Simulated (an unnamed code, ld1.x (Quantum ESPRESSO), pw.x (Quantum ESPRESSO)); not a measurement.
## beryllium: does the TM potential hold in the solid?

Be (Z = 4), norm-conserving Troullier–Martins (Kleinman–Bylander form), made with ld1.x (Quantum ESPRESSO) 7.5 (PBE, scalar-relativistic). Core [He], reference 2s2 2p0. Waves: 2s (bound): rc 1.65 bohr; 2p (bound, empty): rc 2.90 bohr; 3d channel at 0.5 Ry: rc 2.20 bohr. Local part: all-electron potential smoothed inside 2.70 bohr (lloc = -1). Core correction: none.

Crystal test: bcc Be in pw.x 7.5, no spin, 18³ k-points, Fermi–Dirac smearing 0.01 Ry, cutoffs 35/140 Ry. The reference is all-electron LAPW (unnamed code) with the same functional, mesh and smearing; V0 and B0 come from Birch–Murnaghan fits to the pressures at five volumes. Errors are pseudo minus all-electron; Δ is the rms difference of the E(V) curves that follow from these fits, minima aligned, over ±6 % about the mean V0. Mesh and smearing are coarse, so the numbers serve the comparison and aren't converged zero-temperature values; the lattice is a test structure that the element need not adopt.

All-electron: a0 = 2.501 Å (V0 = 7.82 Å³/atom), B0 = 122.0 GPa.

Question: How far does the potential miss the all-electron equation of state?

Answer: mean pressure error (GPa): -5.99. The pressure does not cross zero within the volumes sampled, so no fit is given. The largest radius (2.90 bohr) exceeds half the bond length (2.05 bohr), so the spheres overlap, which is one possible source of error among others. This is a poor potential for the solid.

```csv
V (Å³/atom),P all-electron (GPa),P pseudo (GPa)
7.430,6.89,-0.30
7.625,3.27,-3.24
7.821,0.04,-5.88
8.017,-2.85,-8.24
8.212,-5.43,-10.35
```

Question: At the middle volume, how do free energy and pressure move when the wave cutoff is lowered (ecutrho kept at four times it)?

Answer:

| cutoff (Ry) | shift of F (meV/atom) | shift of P (GPa) |
| --- | --- | --- |
| 16 | +8.2 | +0.01 |
| 21 | +5.8 | +0.09 |
| 28 | +2.4 | -0.03 |

Input at the middle volume:

```
&control
  calculation='scf', prefix='x', pseudo_dir='./', outdir='./tmp', tstress=.true., disk_io='none'
/
&system
  ibrav=0, nat=1, ntyp=1, ecutwfc=35, ecutrho=140, nbnd=8,
  occupations='smearing', smearing='fd', degauss=0.01
/
&electrons
  conv_thr=1e-09, mixing_beta=0.4, electron_maxstep=70
/
ATOMIC_SPECIES
Be 1.0 Be.UPF
CELL_PARAMETERS angstrom
  -1.25045317 1.25045317 1.25045317
  1.25045317 -1.25045317 1.25045317
  1.25045317 1.25045317 -1.25045317
ATOMIC_POSITIONS crystal
Be 0.0000 0.0000 0.0000
K_POINTS automatic
18 18 18 0 0 0
```

```bash
pw.x < Be.scf.in > Be.scf.out
```

Lines of the output:

```
Message from routine setup:
     using ibrav=0 with symmetry is DISCOURAGED, use correct ibrav instead
     lattice parameter (alat)  =       4.0929  a.u.
     unit-cell volume          =      52.7787 (a.u.)^3
     number of electrons       =         2.00
     number of Kohn-Sham states=            8
     kinetic-energy cutoff     =      35.0000  Ry
     charge density cutoff     =     140.0000  Ry
     scf convergence threshold =      1.0E-09
     Exchange-correlation= PBE
     number of k points=   195  Fermi-Dirac smearing, width (Ry)=  0.0100
     iteration #  1     ecut=    35.00 Ry     beta= 0.40
     total energy              =      -2.26937349 Ry
     estimated scf accuracy    <       0.00031309 Ry
     iteration #  2     ecut=    35.00 Ry     beta= 0.40
     total energy              =      -2.27020372 Ry
     estimated scf accuracy    <       0.00011351 Ry
     iteration #  3     ecut=    35.00 Ry     beta= 0.40
     total energy              =      -2.27023393 Ry
     estimated scf accuracy    <       0.00000013 Ry
     iteration #  4     ecut=    35.00 Ry     beta= 0.40
     total energy              =      -2.27023387 Ry
     estimated scf accuracy    <       0.00000005 Ry
     iteration #  5     ecut=    35.00 Ry     beta= 0.40
     the Fermi energy is     8.9116 ev
!    total energy              =      -2.27023387 Ry
     estimated scf accuracy    <          7.3E-10 Ry
     smearing contrib. (-TS)   =      -0.00061936 Ry
     The total energy is F=E-TS. E is the sum of the following terms:
     one-electron contribution =       1.99184375 Ry
     hartree contribution      =       0.00254039 Ry
     xc contribution           =      -1.18383623 Ry
     ewald contribution        =      -3.08016242 Ry
     convergence has been achieved in   5 iterations
          total   stress  (Ry/bohr**3)                   (kbar)     P=      -58.79
     Message from routine punch:
     Nothing written, as per user request (disk_io='none')
```

The run at the middle volume (195 k-points, 5 iterations) took about 2.9 s on one core of a shared host (Intel(R) Xeon(R) Processor @ 2.60GHz, 24 threads, 32 GiB, load 8).
